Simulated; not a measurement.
## What relativity does to CaHg

```
Ca Hg
1.0
     3.80191    0.00000    0.00000
     0.00000    3.80191    0.00000
     0.00000    0.00000    3.80191
Ca Hg
1 1
Direct
  0.00000 0.00000 0.00000
  0.50000 0.50000 0.50000
```

The cell comes from a relaxation on PAW files under the same functional, begun from a database entry that needn't be the ground state.

All-electron LAPW under PBE, with a Γ-centred 11×11×11 k mesh, Fermi–Dirac smearing of 0.05 eV, no spin polarisation. The basis error target is 0.5 meV/atom. The same cell is solved at each level of relativity (Schrödinger's equation, the scalar-relativistic one, Dirac's), and each level may then relax the cell.

The elements are taken as Ca fcc, Hg alpha-Hg, each relaxed on PAW files under the same functional and computed by the same method as the compound; zero-point and thermal terms are left out. Formation energies keep the scalar-relativistic cells of compound and elements, so at the other levels neither side is at rest.

```
                   level  P at the cell (GPa)  gap (eV)  ΔE(formation) at the fixed cells (eV/atom)  relaxed V (Å³/atom)
     scalar-relativistic                 0.00      0.00                                      -0.560                27.48
        non-relativistic                 4.69      0.00                                      -0.386                    ?
with spin–orbit coupling                -0.48      0.00                                           ?                27.11
```

(1) What belongs in the row "non-relativistic", column "relaxed V (Å³/atom)"?

(2) What belongs in the row "with spin–orbit coupling", column "ΔE(formation) at the fixed cells (eV/atom)"?

(3) Does scalar relativity shrink or swell this crystal?

(4) How do the Löwdin populations move when relativity is switched off?

## Answers

(1) 30.96.

(2) -0.621.

(3) It shrinks it by 11.3 % in volume against the non-relativistic cell.

(4) Hg 6s 1.73 → 1.60 electrons an atom. The projections hold only the shells that the free atoms fill, so charge of other character is partly counted to these shells and partly left out.

Time and hardware: 6 timed runs behind this (inputs of 2 atoms) took 17 s to 5.8 min of wall time each (median 33 s), on one thread of Arm Neoverse V2. Launch command: `dft run input.yaml --threads 1 --pin off --max-ram 2048MiB --backend cpu --events-out ev --progress --plain --runs-dir out`. The hosts were shared with other jobs. The program was a development build.
